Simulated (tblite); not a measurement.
**Ga2SbP at GFN2-xTB (tblite): moving one setting at a time**

Which settings matter? One reference run, then one change at a time; some changes are unwise on purpose.

Method: GFN2-xTB (tblite), atoms fixed, no spin polarisation, in tblite 0.8.0.

## 1. The structure to begin with

Symmetry: P3m1, No. 156, trigonal system. The conventional cell has a = 4.086 Å, b = 4.086 Å, c = 6.757 Å, α = 90.00°, β = 90.00°, γ = 120.00°. P (site symmetry 3m) has 4 Ga at 2.37 to 2.46 Å as nearest neighbours. Sb (site symmetry 3m) is surrounded by 4 Ga at 2.57 to 2.65 Å. Ga (site symmetry 3m) has 1 P at 2.37 Å and 3 Sb at 2.57 Å as nearest neighbours. Ga (site symmetry 3m) is surrounded by 3 P at 2.46 Å and 1 Sb at 2.65 Å.

Coordinates:

```cif
data_structure
_symmetry_space_group_name_H-M 'P3m1'
_symmetry_Int_Tables_number 156
_cell_length_a 4.0855
_cell_length_b 4.0855
_cell_length_c 6.7573
_cell_angle_alpha 90.000
_cell_angle_beta 90.000
_cell_angle_gamma 120.000
_cell_volume 97.68
loop_
_atom_site_label
_atom_site_type_symbol
_atom_site_symmetry_multiplicity
_atom_site_Wyckoff_symbol
_atom_site_fract_x
_atom_site_fract_y
_atom_site_fract_z
_atom_site_occupancy
P1 P 1 c 0.66667 0.33333 0.99923 1
Sb1 Sb 1 b 0.33333 0.66667 0.49738 1
Ga1 Ga 1 c 0.66667 0.33333 0.64880 1
Ga2 Ga 1 b 0.33333 0.66667 0.10459 1
```

The structure type (ordered alloy on wurtzite lattice) is imposed and need not be the compound's stable one.

## 2. The reference run

Input file run.py:

```python
import json
from ase import Atoms
from ase.build import make_supercell
from ase.units import Bohr, GPa, Hartree
from tblite.interface import Calculator

atoms = Atoms(['P', 'Sb', 'Ga', 'Ga'],
              cell=[[4.08551907, 0.0, 0.0], [-2.04275954, 3.53816331, 0.0], [0.0, 0.0, 6.75733496]],
              scaled_positions=[[0.666666667, 0.333333333, -0.000774818], [0.333333333, 0.666666667, 0.49737968], [0.666666667, 0.333333333, 0.648804118], [0.333333333, 0.666666667, 0.10459102]],
              pbc=True)
cluster = make_supercell(atoms, [[3, 0, 0], [0, 3, 0], [0, 0, 2]])
calc = Calculator('GFN2-xTB', cluster.numbers, cluster.positions / Bohr, lattice=cluster.cell[:] / Bohr, periodic=cluster.pbc)
calc.set('temperature', 0.02 / Hartree)
calc.set('max-iter', 150)
res = calc.singlepoint()
levels = res.get('orbital-energies') * Hartree
nv = round(res.get('orbital-occupations').sum() / 2)
cells = len(cluster) // len(atoms)
out = {'energy_per_cell': res.get('energy') * Hartree / cells, 'homo': levels[nv - 1], 'lumo': levels[nv],
       'stress': (-res.get('virial') * Hartree / cluster.get_volume() / GPa).tolist(), 'charges': res.get('charges')[:len(atoms)].tolist(), 'electrons': 2 * nv / cells}
json.dump(out, open('results.json', 'w'))
for key, value in out.items():
    print(key, value)
```

The run is started by

```console
$ python run.py
```

The program printed (excerpt; [...] marks lines left out):

```text
------------------------------------------------------------
  cycle        total energy    energy error   density error
------------------------------------------------------------
      1     -125.4528127406  -1.2595776E+02   2.8204281E-01
      2     -116.3625086836   9.0903041E+00   6.3995408E-01
      3     -129.0444047934  -1.2681896E+01   2.5232611E-01
      4     -129.0880234372  -4.3618644E-02   2.4003287E-01
      5     -128.0856643483   1.0023591E+00   2.9664310E-01
      6     -129.3544862953  -1.2688219E+00   2.0773963E-01
      7     -129.4696517445  -1.1516545E-01   1.9101963E-01
      8     -129.4467803921   2.2871352E-02   1.8490462E-01
      9     -129.7090027597  -2.6222237E-01   1.2096418E-01
     10     -129.9085040689  -1.9950131E-01   7.3315501E-02
     11     -129.9169337852  -8.4297163E-03   7.1024523E-02
     12     -129.9180383511  -1.1045660E-03   6.7091405E-02
     13     -129.9404844267  -2.2446076E-02   4.1065834E-02
     14     -129.9394137040   1.0707227E-03   3.4857137E-02
     15     -129.9388123691   6.0133489E-04   3.2858240E-02
     16     -129.9350791445   3.7332247E-03   3.0160818E-02
     17     -129.9348611997   2.1794478E-04   2.2993724E-02
     18     -129.9420122612  -7.1510614E-03   1.4480446E-02
     19     -129.9422187378  -2.0647666E-04   1.4474738E-02
     20     -129.9420673724   1.5136545E-04   1.4464243E-02
     21     -129.9416358292   4.3154319E-04   1.4393223E-02
     22     -129.9418408793  -2.0505012E-04   1.3874918E-02
     23     -129.9424169711  -5.7609178E-04   1.3007339E-02
     24     -129.9430995167  -6.8254561E-04   1.1970820E-02
     25     -129.9430626833   3.6833371E-05   1.2010989E-02
     26     -129.9437077620  -6.4507866E-04   1.0802389E-02
     27     -129.9451944823  -1.4867204E-03   7.8160124E-03
[... 48 lines of this table left out ...]
     76     -129.9465979138  -2.4584779E-11   2.7874671E-05
     77     -129.9465979137   1.2605028E-10   2.7739932E-05
     78     -129.9465979142  -5.2008886E-10   2.6664076E-05
     79     -129.9465979160  -1.7975879E-09   2.5015757E-05
     80     -129.9465979158   1.8374635E-10   2.5317105E-05
     81     -129.9465979160  -2.0739321E-10   2.4568026E-05
     82     -129.9465979158   1.7465140E-10   2.5031167E-05
     83     -129.9465979157   1.4981083E-10   2.5483982E-05
     84     -129.9465979157   1.2136070E-11   2.5336288E-05
     85     -129.9465979162  -5.1170446E-10   2.4028834E-05
     86     -129.9465979174  -1.2631460E-09   2.1581956E-05
     87     -129.9465979175  -8.7538865E-11   2.1066183E-05
     88     -129.9465979202  -2.7030467E-09   1.4834394E-05
------------------------------------------------------------

 total:                                  16.208 sec
energy_per_cell -196.44594658670258
homo -7.998407554773201
lumo -7.160964959840347
stress [[8.555561280135356, -6.163394994878989e-05, -3.2705724580073553e-07], [-6.163394994854171e-05, 8.555490436193791, -8.943698100793365e-08], [-3.270572457526847e-07, -8.943698103955742e-08, 6.7513963489028965]]
charges [-0.1255563126618759, 0.04169348125224137, -0.06272561932629916, 0.14658859354757858]
electrons 16.0
```

Run time: 17 s. Hardware: 1 thread of Arm Neoverse V2, shared host; peak memory 0.15 GiB.

Gap 0.84 eV; pressure 8.0 GPa. The 72 atoms of the cluster fold only a few k-points onto the zone centre, so gap and energy may not be converged in the cluster's size.

## 3. Change: temperature = 0.1

Changes to run.py since step 2:

```diff
@@ -12,3 +12,3 @@
 calc = Calculator('GFN2-xTB', cluster.numbers, cluster.positions / Bohr, lattice=cluster.cell[:] / Bohr, periodic=cluster.pbc)
-calc.set('temperature', 0.02 / Hartree)
+calc.set('temperature', 0.1 / Hartree)
 calc.set('max-iter', 150)
```

The run is started by

```console
$ python run.py
```

The program printed:

```text
------------------------------------------------------------
  cycle        total energy    energy error   density error
------------------------------------------------------------
      1     -125.3312146552  -1.2583616E+02   2.8115680E-01
      2     -115.4930387018   9.8381760E+00   6.5209303E-01
      3     -128.9505517585  -1.3457513E+01   2.5440253E-01
      4     -129.1546555844  -2.0410383E-01   2.3017317E-01
      5     -128.2241555868   9.3050000E-01   2.8706468E-01
      6     -129.2406237199  -1.0164681E+00   2.1371916E-01
      7     -129.3135684766  -7.2944757E-02   2.0242492E-01
      8     -129.2773335883   3.6234888E-02   1.9555340E-01
      9     -129.6994099225  -4.2207633E-01   1.2344550E-01
     10     -129.9113377541  -2.1192783E-01   7.6586019E-02
     11     -129.9127598318  -1.4220778E-03   7.6167073E-02
     12     -129.9141668140  -1.4069821E-03   7.1228333E-02
     13     -129.9364239263  -2.2257112E-02   4.4800604E-02
     14     -129.9363839807   3.9945553E-05   3.6760510E-02
     15     -129.9371618474  -7.7786666E-04   3.4528811E-02
     16     -129.9326359475   4.5258999E-03   3.1137591E-02
     17     -129.9350984480  -2.4625005E-03   2.3815234E-02
     18     -129.9425811185  -7.4826705E-03   1.5512369E-02
     19     -129.9428709459  -2.8982744E-04   1.5107482E-02
     20     -129.9422162918   6.5465411E-04   1.5301353E-02
     21     -129.9424791340  -2.6284221E-04   1.4096152E-02
     22     -129.9429311206  -4.5198661E-04   1.3248202E-02
     23     -129.9434163430  -4.8522240E-04   1.2637765E-02
     24     -129.9440401927  -6.2384965E-04   1.1829887E-02
     25     -129.9440395334   6.5932258E-07   1.1866535E-02
     26     -129.9454379124  -1.3983790E-03   9.3884534E-03
     27     -129.9465676942  -1.1297818E-03   5.0772889E-03
[... 46 lines of this table left out ...]
     74     -129.9470000724   4.1504222E-10   2.4017840E-05
     75     -129.9470000723   9.9703357E-11   2.4322993E-05
     76     -129.9470000711   1.1351631E-09   2.5121478E-05
     77     -129.9470000715  -3.5839776E-10   2.4546610E-05
     78     -129.9470000725  -9.9387876E-10   2.4197041E-05
     79     -129.9470000722   3.2764547E-10   2.5232417E-05
     80     -129.9470000712   9.5167252E-10   2.7094415E-05
     81     -129.9470000717  -5.0835069E-10   2.5526594E-05
     82     -129.9470000718  -9.4189545E-11   2.6051111E-05
     83     -129.9470000717   8.6117780E-11   2.6156060E-05
     84     -129.9470000718  -1.1064571E-10   2.5980028E-05
     85     -129.9470000729  -1.0309975E-09   2.4170899E-05
     86     -129.9470000736  -7.0306783E-10   1.9813077E-05
------------------------------------------------------------

 total:                                  16.148 sec
energy_per_cell -196.44655453948224
homo -7.996571011355952
lumo -7.157508807242681
stress [[8.59998266217548, -6.164042666767881e-05, -1.9146473874395365e-07], [-6.164042666759948e-05, 8.599911867727036, -1.7796870208162637e-07], [-1.9146473865172928e-07, -1.7796870209475292e-07, 6.798793807141888]]
charges [-0.12658807712061715, 0.04323276025419759, -0.06309213091655475, 0.14644738802969437]
electrons 16.0
```

It took 17 s on 1 thread of Arm Neoverse V2, shared host; peak memory 0.15 GiB.

Against the reference run the gap moves by 0.00 eV and the energy by -0.2 meV/atom.

## 4. Change: temperature = 0.001

Changes to run.py since step 3:

```diff
@@ -12,3 +12,3 @@
 calc = Calculator('GFN2-xTB', cluster.numbers, cluster.positions / Bohr, lattice=cluster.cell[:] / Bohr, periodic=cluster.pbc)
-calc.set('temperature', 0.1 / Hartree)
+calc.set('temperature', 0.001 / Hartree)
 calc.set('max-iter', 150)
```

The run is started by

```console
$ python run.py
```

The program printed:

```text
------------------------------------------------------------
  cycle        total energy    energy error   density error
------------------------------------------------------------
      1     -125.4528782358  -1.2595783E+02   2.8204315E-01
      2     -116.3629651437   9.0899131E+00   6.3994668E-01
      3     -129.0444601525  -1.2681495E+01   2.5232423E-01
      4     -129.0879888930  -4.3528741E-02   2.4003766E-01
      5     -128.0855964022   1.0023925E+00   2.9664756E-01
      6     -129.3545248472  -1.2689284E+00   2.0773820E-01
      7     -129.4697326540  -1.1520781E-01   1.9101310E-01
      8     -129.4468654358   2.2867218E-02   1.8489901E-01
      9     -129.7090023376  -2.6213690E-01   1.2096411E-01
     10     -129.9084990830  -1.9949675E-01   7.3315405E-02
     11     -129.9169349494  -8.4358664E-03   7.1022965E-02
     12     -129.9180399126  -1.1049632E-03   6.7089515E-02
     13     -129.9404846602  -2.2444748E-02   4.1067046E-02
     14     -129.9394134498   1.0712104E-03   3.4858548E-02
     15     -129.9388123433   6.0110645E-04   3.2858686E-02
     16     -129.9350795400   3.7328033E-03   3.0161818E-02
     17     -129.9348618258   2.1771426E-04   2.2994075E-02
     18     -129.9420128080  -7.1509822E-03   1.4479300E-02
     19     -129.9422189657  -2.0615772E-04   1.4474021E-02
     20     -129.9420677649   1.5120078E-04   1.4463460E-02
     21     -129.9416358391   4.3192581E-04   1.4393024E-02
     22     -129.9418406608  -2.0482168E-04   1.3874980E-02
     23     -129.9424168342  -5.7617345E-04   1.3007249E-02
     24     -129.9430993754  -6.8254115E-04   1.1970708E-02
     25     -129.9430625085   3.6866837E-05   1.2010909E-02
     26     -129.9437072632  -6.4475470E-04   1.0802951E-02
     27     -129.9451943383  -1.4870750E-03   7.8162579E-03
[... 48 lines of this table left out ...]
     76     -129.9465979138  -2.4783731E-11   2.7873195E-05
     77     -129.9465979137   1.2491341E-10   2.7738806E-05
     78     -129.9465979142  -5.1824145E-10   2.6663107E-05
     79     -129.9465979160  -1.7949446E-09   2.5016757E-05
     80     -129.9465979158   1.8388846E-10   2.5318141E-05
     81     -129.9465979160  -2.0705215E-10   2.4569467E-05
     82     -129.9465979158   1.7342927E-10   2.5031072E-05
     83     -129.9465979157   1.4972557E-10   2.5482894E-05
     84     -129.9465979157   1.0828671E-11   2.5336937E-05
     85     -129.9465979162  -5.1059601E-10   2.4027792E-05
     86     -129.9465979174  -1.2623786E-09   2.1582083E-05
     87     -129.9465979175  -8.7453600E-11   2.1065851E-05
     88     -129.9465979202  -2.7047804E-09   1.4832282E-05
------------------------------------------------------------

 total:                                  16.297 sec
energy_per_cell -196.4459465866982
homo -7.998407552460488
lumo -7.160964960623124
stress [[8.555561288044233, -6.163393158901074e-05, -3.2709438774208787e-07], [-6.163393158893258e-05, 8.555490444161828, -8.942422115464585e-08], [-3.270943877404245e-07, -8.942422115548481e-08, 6.751396372022399]]
charges [-0.12555631501434225, 0.041693483938092135, -0.06272562106276969, 0.14658859300910088]
electrons 16.0
```

It took 17 s on 1 thread of Arm Neoverse V2, shared host; peak memory 0.15 GiB.

Against the reference run the gap moves by 0.00 eV and the energy by 0.0 meV/atom.

## 5. Change: accuracy = 0.01

Changes to run.py since step 4:

```diff
@@ -12,4 +12,5 @@
 calc = Calculator('GFN2-xTB', cluster.numbers, cluster.positions / Bohr, lattice=cluster.cell[:] / Bohr, periodic=cluster.pbc)
-calc.set('temperature', 0.001 / Hartree)
+calc.set('temperature', 0.02 / Hartree)
 calc.set('max-iter', 150)
+calc.set('accuracy', 0.01)
 res = calc.singlepoint()
```

The run is started by

```console
$ python run.py
```

The program printed:

```text
------------------------------------------------------------
  cycle        total energy    energy error   density error
------------------------------------------------------------
      1     -125.4528127406  -1.2595776E+02   2.8204281E-01
      2     -116.3625086836   9.0903041E+00   6.3995408E-01
      3     -129.0444047934  -1.2681896E+01   2.5232611E-01
      4     -129.0880234372  -4.3618644E-02   2.4003287E-01
      5     -128.0856643483   1.0023591E+00   2.9664310E-01
      6     -129.3544862953  -1.2688219E+00   2.0773963E-01
      7     -129.4696517445  -1.1516545E-01   1.9101963E-01
      8     -129.4467803921   2.2871352E-02   1.8490462E-01
      9     -129.7090027597  -2.6222237E-01   1.2096418E-01
     10     -129.9085040689  -1.9950131E-01   7.3315501E-02
     11     -129.9169337852  -8.4297163E-03   7.1024523E-02
     12     -129.9180383511  -1.1045660E-03   6.7091405E-02
     13     -129.9404844267  -2.2446076E-02   4.1065834E-02
     14     -129.9394137040   1.0707227E-03   3.4857137E-02
     15     -129.9388123691   6.0133489E-04   3.2858240E-02
     16     -129.9350791445   3.7332247E-03   3.0160818E-02
     17     -129.9348611997   2.1794478E-04   2.2993724E-02
     18     -129.9420122612  -7.1510614E-03   1.4480446E-02
     19     -129.9422187378  -2.0647666E-04   1.4474738E-02
     20     -129.9420673724   1.5136545E-04   1.4464243E-02
     21     -129.9416358292   4.3154319E-04   1.4393223E-02
     22     -129.9418408793  -2.0505012E-04   1.3874918E-02
     23     -129.9424169711  -5.7609178E-04   1.3007339E-02
     24     -129.9430995167  -6.8254561E-04   1.1970820E-02
     25     -129.9430626833   3.6833371E-05   1.2010989E-02
     26     -129.9437077620  -6.4507866E-04   1.0802389E-02
     27     -129.9451944823  -1.4867204E-03   7.8160124E-03
[... 85 lines of this table left out ...]
    113     -129.9465979225  -2.8421709E-14   9.4349699E-07
    114     -129.9465979225  -4.8316906E-13   9.0530645E-07
    115     -129.9465979225  -8.3559826E-12   7.1446756E-07
    116     -129.9465979225  -2.8421709E-13   7.1435755E-07
    117     -129.9465979225  -2.1316282E-12   6.1352058E-07
    118     -129.9465979225  -3.5527137E-12   4.9321953E-07
    119     -129.9465979225  -1.5347723E-12   4.0343379E-07
    120     -129.9465979225  -2.2737368E-13   3.9406624E-07
    121     -129.9465979225  -2.8421709E-13   3.4402607E-07
    122     -129.9465979225  -3.9790393E-13   2.3221845E-07
    123     -129.9465979225  -5.6843419E-14   2.3112249E-07
    124     -129.9465979225   3.1263880E-13   2.0900343E-07
    125     -129.9465979225  -2.5579538E-13   1.8458110E-07
------------------------------------------------------------

 total:                                  21.529 sec
energy_per_cell -196.44594659010897
homo -7.998407081101902
lumo -7.160955123125122
stress [[8.555514640346289, -6.13361637827904e-05, -3.7013524854588047e-07], [-6.133616378268519e-05, 8.555443487611736, 9.168389997511634e-08], [-3.701352485227561e-07, 9.168389995034699e-08, 6.751316222676472]]
charges [-0.12558126000176986, 0.04168752720434388, -0.06270939840124468, 0.146590712322202]
electrons 16.0
```

It took 22 s on 1 thread of Arm Neoverse V2, shared host; peak memory 0.15 GiB.

Against the reference run the gap moves by 0.00 eV and the energy by 0.0 meV/atom.

## 6. Change: max-iter = 5

Changes to run.py since step 5:

```diff
@@ -13,4 +13,3 @@
 calc.set('temperature', 0.02 / Hartree)
-calc.set('max-iter', 150)
-calc.set('accuracy', 0.01)
+calc.set('max-iter', 5)
 res = calc.singlepoint()
```

The run is started by

```console
$ python run.py
```

The program printed:

```text
[... start of the log left out ...]
------------------------------------------------------------
  cycle        total energy    energy error   density error
------------------------------------------------------------
      1     -125.4528127406  -1.2595776E+02   2.8204281E-01
      2     -116.3625086836   9.0903041E+00   6.3995408E-01
      3     -129.0444047934  -1.2681896E+01   2.5232611E-01
      4     -129.0880234372  -4.3618644E-02   2.4003287E-01
      5     -128.0856643483   1.0023591E+00   2.9664310E-01
------------------------------------------------------------

 total:                                   4.712 sec
tblite.exceptions.TBLiteRuntimeError: SCF not converged in 5 cycles
```

Run time: 5.2 s. Hardware: 1 thread of Arm Neoverse V2, shared host; peak memory 0.15 GiB.

The run did not converge.

## 7. Change: cluster = 1x1x1

Changes to run.py since step 6:

```diff
@@ -10,6 +10,6 @@
               pbc=True)
-cluster = make_supercell(atoms, [[3, 0, 0], [0, 3, 0], [0, 0, 2]])
+cluster = make_supercell(atoms, [[1, 0, 0], [0, 1, 0], [0, 0, 1]])
 calc = Calculator('GFN2-xTB', cluster.numbers, cluster.positions / Bohr, lattice=cluster.cell[:] / Bohr, periodic=cluster.pbc)
 calc.set('temperature', 0.02 / Hartree)
-calc.set('max-iter', 5)
+calc.set('max-iter', 150)
 res = calc.singlepoint()
```

The run is started by

```console
$ python run.py
```

The program printed:

```text
[... start of the log left out ...]
    123     -6.273136415557   3.9320957E-03   1.0926670E+00
    124     -6.292154108318  -1.9017693E-02   1.0714833E+00
    125     -6.302481803603  -1.0327695E-02   1.0660826E+00
    126     -6.328623403711  -2.6141600E-02   1.0311986E+00
    127     -6.318277290027   1.0346114E-02   1.0525620E+00
    128     -6.318114378096   1.6291193E-04   1.0528372E+00
    129     -6.289813620921   2.8300757E-02   1.0935662E+00
    130     -6.289275430766   5.3819015E-04   1.0932204E+00
    131     -6.251331710211   3.7943721E-02   1.1449760E+00
    132     -6.247358109950   3.9736003E-03   1.1516928E+00
    133     -6.249501743178  -2.1436332E-03   1.1449631E+00
    134     -6.246491575481   3.0101677E-03   1.1360880E+00
    135     -6.242543248359   3.9483271E-03   1.1307294E+00
    136     -6.241520424762   1.0228236E-03   1.1256115E+00
    137     -6.250378592632  -8.8581679E-03   1.1070710E+00
    138     -6.297797356363  -4.7418764E-02   1.0261157E+00
    139     -6.393275671775  -9.5478315E-02   8.4071660E-01
    140     -6.268973328747   1.2430234E-01   1.0972624E+00
    141     -5.336420648979   9.3255268E-01   1.7198026E+00
    142     -6.764348265093  -1.4279276E+00   5.1596099E-01
    143     -7.602991511689  -8.3864325E-01   1.2613363E+00
    144     -7.535899923699   6.7091588E-02   8.6704645E-01
    145     -7.481799223140   5.4100701E-02   1.4850872E+00
    146     -6.903181278880   5.7861794E-01   2.6365532E+00
    147     -7.006370045143  -1.0318877E-01   2.5157995E+00
    148     -7.438094622078  -4.3172458E-01   1.9680403E+00
    149     -6.938900728892   4.9919389E-01   1.4290405E+00
    150     -6.693221324435   2.4567940E-01   1.2080291E+00
------------------------------------------------------------

 total:                                   0.339 sec
tblite.exceptions.TBLiteRuntimeError: SCF not converged in 150 cycles
```

It took 0.84 s on 1 thread of Arm Neoverse V2, shared host; peak memory 0.092 GiB.

The run did not converge.

## 8. What moved

| change | ends | gap (eV) | energy (meV/atom) | pressure (GPa) | time |
| --- | --- | --- | --- | --- | --- |
| none | converged | 0.84 | 0 | 8.0 | 17 s |
| temperature = 0.1 | converged | 0.00 | -0.2 | 0.0 | 17 s |
| temperature = 0.001 | converged | 0.00 | 0.0 | 0.0 | 17 s |
| accuracy = 0.01 | converged | 0.00 | 0.0 | 0.0 | 22 s |
| max-iter = 5 | not converged | – | – | – | 5.2 s |
| cluster = 1x1x1 | not converged | – | – | – | 0.84 s |

The first row holds values, the others changes from it. Keys are the program's: temperature in eV (tblite) or K (CP2K), cutoffs in Ry, CUTOFP in Å. The numerical settings tried leave the energy within 0.5 meV/atom. 2 of the 5 changes gave no result. The changed runs test settings; they are no properties of the crystal.
